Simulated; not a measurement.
**Calculated 17O NMR of the central transition for CeI4O12**

Cell: an entry of the Crystallography Open Database (COD), its atoms then relaxed with PBE in this cell.

Space group P4_2/n:1 (No. 86); a = 9.9000, c = 5.3200 Å.

```
site  Wyckoff  site symmetry       x       y       z
  Ce       2b           -4..  0.0000  0.0000  0.5000
   I       8g              1  0.2764  0.9967  0.0344
 O11       8g              1  0.1956  0.9119  0.3032
 O19       8g              1  0.1527  0.9228  0.8079
 O27       8g              1  0.4124  0.8761  0.9893
```

One atom of each set is listed.

The numbers come from a DFT calculation (r2SCAN, plane waves and PAW, scalar-relativistic, 500 eV cutoff, Γ-centred 2×2×4 k-points, Fermi–Dirac smearing 0.02 eV).

17O has I = 5/2 and Q = -25.58 mb (Pyykkö 2018); at 21.1 T its Larmor frequency is ν₀ = 121.8 MHz. Only the quadrupole interaction is simulated: positions count from each site's isotropic chemical shift, and J coupling is left out, as are shift anisotropy and dipolar coupling, which fast spinning averages.

Q: Simulate the second-order pattern (fast magic-angle spinning, Gaussian broadening 0.3 kHz) of site O11 (1 I at 1.84 Å; also 1 Ce at 2.37 Å).

A: The calculation gives C_Q = -9.51 MHz and η = 0.19, so ν_Q = 1.43 MHz and the centre of gravity lies at -36.9 ppm (-4.50 kHz).

offset (kHz), height and a bar:
```
   -11.68          0 
   -11.32          1 
   -10.96          6 ##
   -10.59          7 ##
   -10.23          7 ##
    -9.87          7 ##
    -9.50          7 ##
    -9.14          8 ##
    -8.78          8 ##
    -8.42          8 ##
    -8.05          8 ###
    -7.69         18 #####
    -7.33         44 #############
    -6.96         58 #################
    -6.60         86 ##########################
    -6.24         72 ######################
    -5.88         58 #################
    -5.51         53 ################
    -5.15         50 ###############
    -4.79         49 ###############
    -4.43         49 ###############
    -4.06         50 ###############
    -3.70         52 ################
    -3.34         56 #################
    -2.97         62 ###################
    -2.61         76 #######################
    -2.25        100 ##############################
    -1.89         79 ########################
    -1.52         64 ###################
    -1.16         42 #############
    -0.80          3 #
    -0.43          0
```

At O11 V_zz points along its bond to I (within 4°).

The largest force is 0.9 eV/Å, so the atoms aren't at the calculated equilibrium and relaxing them would move these values. Without spin–orbit coupling the gradients at and beside I can be off by some per cent, at some sites by more. The database positions were far from equilibrium, so the relaxed structure may not be the compound's real one.

Hardware: 1 thread of Arm Neoverse V2 (aarch64; 8 cores open to the job, memory cap 3.0 GiB, no GPU), a shared host with a load of 0.7 a core. Wall time 8.5 min, CPU time 8.5 min, peak memory 2.1 GiB.
